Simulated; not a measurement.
Runs of the program on MgSe. The structure is orthorhombic, space group Pmmm (No. 47). Conventional cell: a = 3.054 Å, b = 3.112 Å, c = 4.877 Å, α = 90.00°, β = 90.00°, γ = 90.00°. Around Mg (site symmetry mmm) lie 4 Se at 2.89 Å and 4 Mg at 3.05 to 3.11 Å. Se (site symmetry mmm) is surrounded by 4 Mg at 2.89 Å and 4 Se at 3.05 to 3.11 Å. The cell was built by a generator and needn't be a form met in nature.

```tsv
task	level	spin	cell	k mesh	points for each segment of the path	gap on the mesh (eV)	pressure (GPa)
band structure	revPBE	off	as given	9 × 9 × 6	14	none	0.9
relaxation of cell and atoms	RPBE	off	relaxed	9 × 9 × 6	-	1.85	0.0
band structure	PBEsol	SOC, no magnetisation	as given	7 × 7 × 5	14	none	-1.8
band structure	RPBE	off	as given	9 × 9 × 6	14	none	(a)
```

Alike in all rows: potentials or basis built-in PAW; cutoff (eV) 420; smearing fermi-dirac 0.05 eV.

Task: Fill in the values left out.

Result: (a) 1.2.

Caveats: the PAW data sets come from PBE, with cores solved anew for the run's functional, which leaves a small shift of forces and pressure; odd divisions of the mesh miss points on the zone boundary, where band edges often lie, so the gap on the mesh can be too wide (some runs); the plane-wave basis is chosen anew once the cell has moved, so the energies of steps on either side of that aren't comparable (some runs).

A k mesh can miss the band edges, and rows without SOC leave out spin-orbit coupling on Se.

A gap of «none» marks a metal or a gap under the smearing width.

Wall time of the runs with 2 atoms in the input: revPBE band structure, 3.9 s; RPBE band structure, 4 s; PBEsol band structure with spin-orbit coupling, 31 s; RPBE cell relaxation, 2.3 min. They ran on 2 threads of Arm Neoverse V2. Launch command: `dft run input.yaml --threads 2 --pin off --max-ram 5632MiB --backend cpu --events-out ev --progress --plain --runs-dir out`. The times give a sense of scale, and aren't a controlled comparison. The hosts were shared, and the program was a development build.
